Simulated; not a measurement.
PbSe built on the rocksalt prototype was put through the program (plane waves). The cell was relaxed with r2SCAN and then strained (epitaxial +1.0 % in the plane normal to [111], free normal strain -1.06 %), with the atoms relaxed again with r2SCAN; k points keep the names of the unstrained zone.

Structure:
```cif
data_structure
_symmetry_space_group_name_H-M 'P 1'
_symmetry_Int_Tables_number 1
_cell_length_a 4.3521
_cell_length_b 4.3521
_cell_length_c 4.3521
_cell_angle_alpha 60.909
_cell_angle_beta 60.909
_cell_angle_gamma 60.909
_cell_volume 59.48
loop_
_atom_site_label
_atom_site_type_symbol
_atom_site_fract_x
_atom_site_fract_y
_atom_site_fract_z
_atom_site_occupancy
Pb1 Pb 0.00000 0.00000 0.00000 1
Se1 Se 0.50000 0.50000 0.50000 1
```

The log, with set-up remarks and timings taken out:
```
scf.n_extra_bands = 4 over 15 filled bands (N_el = 30.0): the run solves 19 bands
Pseudopotential: Pb, paw, valence charge 14, recommended cutoff 420 eV
Pseudopotential: Se, paw, valence charge 16, recommended cutoff 420 eV
Crystal: 2 atoms, lattice volume = 59.483 Å³
Basis set: ecut = 420 eV, 1193 PW (Γ)
Symmetry: 12 space group operations
Space group: R-3m (ITA 166)
k-points: 65 of 512
preconditioner: auto → none  [insulator: Δε(μ)=0.287 eV  σ=0.020 eV  ℏωp=21.5 eV]
SCF 1 converged in 6 iterations: F = -17376.620326 eV  dr2 = 3.88e-9
Free energy (F): -17376.620326 eV
Fermi energy:    8.598365 eV
--- Forces (eV/Å), atoms counted from 1 ---
  atom   1  Pb      0.00000      0.00000      0.00000
  atom   2  Se      0.00000      0.00000      0.00000
--- Stress (GPa, compression-positive) ---
        0.477585       0.229322       0.229322
        0.229322       0.477585       0.229322
        0.229322       0.229322       0.477585
  P = ⅓ Tr σ = 0.4776 GPa (4.776 kbar)
--- Band table (eV; the first three rows and the last of 65) ---
  k-point 0: bands = […, -8.3394, -4.8498, 2.0857, 6.6750, 6.6750, 6.8289, 13.0474, 13.0856, 13.0856, 14.9555]
  k-point 1: bands = […, -8.3373, -4.7402, 1.7353, 6.7186, 6.8361, 6.9475, 12.0685, 12.4507, 12.4553, 14.8478]
  k-point 2: bands = […, -8.3291, -4.4410, 0.9481, 6.8443, 6.9472, 7.4516, 10.6362, 11.3851, 11.4178, 15.0366]
  k-point 64: bands = […, -8.3167, -3.8496, -0.0901, 7.0563, 7.0563, 8.3348, 8.7295, 10.1136, 10.1136, 16.9830]
```

bands.tsv, columns around the gap (it counts bands from 0):
```tsv
# k_distance	band_10	band_11	band_12	band_13	band_14	band_15	band_16	band_17	band_18
# fermi_ev = 8.598365
# [0, 0, 0] at k_distance = 0.000000
# [0.5, 0, 0.5] at k_distance = 1.014075
# [0.625, 0.25, 0.625] at k_distance = 1.375071
# [0.375, 0.375, 0.75] at k_distance = 1.991763
# [0.5, 0.5, 0.5] at k_distance = 2.608454
# [0.5, 0.25, 0.75] at k_distance = 3.320549
# [0, 0, 0.5] at k_distance = 4.042539
# levels_relative_to = fermi_ev
0.000	-13.448	-6.513	-1.923	-1.923	-1.769	4.449	4.487	4.487	6.357
1.014	-12.152	-7.469	-4.838	-3.229	-3.100	3.696	5.274	5.325	5.750
1.375	-12.154	-8.033	-4.443	-2.736	-2.402	3.173	3.786	5.187	5.773
1.992	-12.154	-8.033	-4.443	-2.736	-2.402	3.173	3.786	5.187	5.773
2.608	-12.448	-8.689	-1.542	-1.542	-0.264	0.131	1.515	1.515	8.385
3.321	-12.122	-8.033	-4.119	-4.111	-0.882	1.758	4.717	4.814	7.488
4.043	-12.476	-8.771	-1.500	-1.444	-0.153	0.248	1.615	1.696	8.330
```
In order the rows are Γ, X, U, K, L, W, L.

Q: Reconstruct the input.

A:
```yaml
crystal:
  # lattice and atoms as above
kpoints:
  mp_grid: { grid: [8, 8, 8] }
  band_path:
    path:
      - [0.0, 0.0, 0.0]
      - [0.5, 0.0, 0.5]
      - [0.625, 0.25, 0.625]
      - [0.375, 0.375, 0.75]
      - [0.5, 0.5, 0.5]
      - [0.5, 0.25, 0.75]
      - [0.0, 0.0, 0.5]
    npoints: 1
hamiltonian:
  xc: pbe
scf:
  occupations: { method: fermi_dirac, width: 0.02 }
  n_extra_bands: 4
output:
  forces: true
  stress: true
  eigenvalues: true
```
A single point prints forces and stress when the output block asks for them. The lines shown narrow the functional down without fixing it; this is the one that was run. This is the file that was run; thresholds and some counts can't be read off the log exactly.

Run as `dft run input.yaml --threads 2 --pin off --max-ram 20275MiB --backend cpu --events-out ev --progress --plain --runs-dir out`. Wall time 1.8 s on 2 threads of AMD EPYC 7R13 Processor (Zen 3) (shared host), load about 2.6 per core; peak host memory 0.58 GiB.

Calculated for a static, non-magnetic cell.

Spin-orbit coupling is left out; in compounds of Pb, Bi, Tl or Hg it can lower a gap by up to about 1 eV, split its edges or invert the bands.
